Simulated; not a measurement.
## Polymorphs of Nb3Te2Mo

The calculation used an electronic-structure code, DFT PBE, scalar-relativistic, plane waves, PAW. All cells share a 420 eV cutoff and Γ-centred k meshes spaced at most about 0.3 Å⁻¹ (about 0.25 or finer for metals, 2π included). No spin polarisation.

Energies over the elements count from the elements' standard structures at the same level, with no fitted energy shifts.

Temperature and zero-point effects are left out. The comparison covers the computed candidates alone. The k mesh leaves some 4 meV/atom of noise in the energy of each metallic cell. Weakly bound directions are ill-defined at this level, which has no dispersion term (P4mm, Pmma), and this can change margins and order among such cells. These runs have no spin–orbit coupling, which can matter for Te. The reference form of Te is held partly by dispersion forces, which this level lacks.

Invented guesses were relaxed alike, and ends that match in structure were merged. ΔE counts from the first row. Coordination counts Te atoms around Mo and Nb (those within 1.25 times the shortest such distance or 1.15 times the sum of covalent radii; a slash parts the counts of unlike sites). The ends were matched against large subsets of the Crystallography Open Database and the Materials Project, so a missing match doesn't prove that a structure is unreported.

```csv
#,reached from,type and space group,atoms,Å³/atom,coordination,ΔE (meV/atom),gap on mesh (eV),in databases
1,a cell proposed by chemical analogy,P4mm (No. 99),6,22.2,"Nb 1/4, Mo 1",0,0.00,no match
2,a cell proposed by chemical analogy,Pmma (No. 51),12,22.2,"Nb 1/4, Mo 1",8,0.00,no match
3,a cell proposed by chemical analogy,Immm (No. 71),6,19.3,"Nb 4/5, Mo 4",275,0.00,no match
```

The lowest: Space group P4mm (No. 99), tetragonal, a = 3.428 Å, c = 11.340 Å. Nb on its first site has 4 Mo at 2.84 Å, 4 Te at 2.90 Å, 1 Nb at 3.02 Å and 4 Nb at 3.43 Å; around Nb on its second site lie 4 Te at 2.88 Å, 4 Nb at 2.88 Å, 1 Mo at 3.08 Å and 4 Nb at 3.43 Å; Nb on its third site has 4 Mo at 2.87 Å, 5 Nb at 2.88–3.02 Å, 1 Te at 3.11 Å and 4 Nb at 3.43 Å; Te on its first site is surrounded by 4 Nb at 2.88 Å, 1 Nb at 3.11 Å and 4 Te at 3.43 Å; Mo is surrounded by 8 Nb at 2.84–2.87 Å, 1 Te at 3.07 Å, 1 Nb at 3.08 Å and 4 Mo at 3.43 Å; 1 more site not described. Its energy over the elements is −0.22 eV/atom. Whether it is stable depends on the other phases of the system, which aren't compared here. An observed structure of this formula, if there is one, may be missing.

```
CELL_PARAMETERS angstrom
3.42807 0.00000 0.00000
0.00000 3.42807 0.00000
0.00000 0.00000 11.33963
ATOMIC_POSITIONS crystal
Nb 0.00000 0.00000 0.58502
Nb 0.50000 0.50000 0.18182
Nb 0.00000 0.00000 0.31913
Te 0.00000 0.00000 0.04527
Te 0.50000 0.50000 0.72489
Mo 0.50000 0.50000 0.45386
```

The second: Space group Pmma (No. 51), orthorhombic, a = 4.865 Å, b = 4.864 Å, c = 11.251 Å. Nb on its first site has 7 Nb at 2.86–3.04 Å, 2 Mo at 2.87 Å, 1 Te at 3.07 Å and 4 Mo at 3.44 Å; Nb on its second site is surrounded by 3 Mo at 2.86–3.03 Å, 2 Nb at 2.86 Å, 4 Te at 2.89 Å and 4 Nb at 3.44 Å; Te on its first site is surrounded by 4 Nb at 2.88–2.89 Å, 1 Mo at 3.06 Å and 4 Te at 3.44 Å; Mo has 7 Nb at 2.86–3.03 Å, 2 Mo at 2.87 Å, 1 Te at 3.06 Å and 4 Nb at 3.44 Å; 2 more sites not described. Counting Te atoms around Mo and Nb, the first and the second both have Nb 1/4, Mo 1. Cells relaxed within their symmetry can be saddle points. Some structure types and database cells were kept out of the candidates from the start, so a known form may be missing.
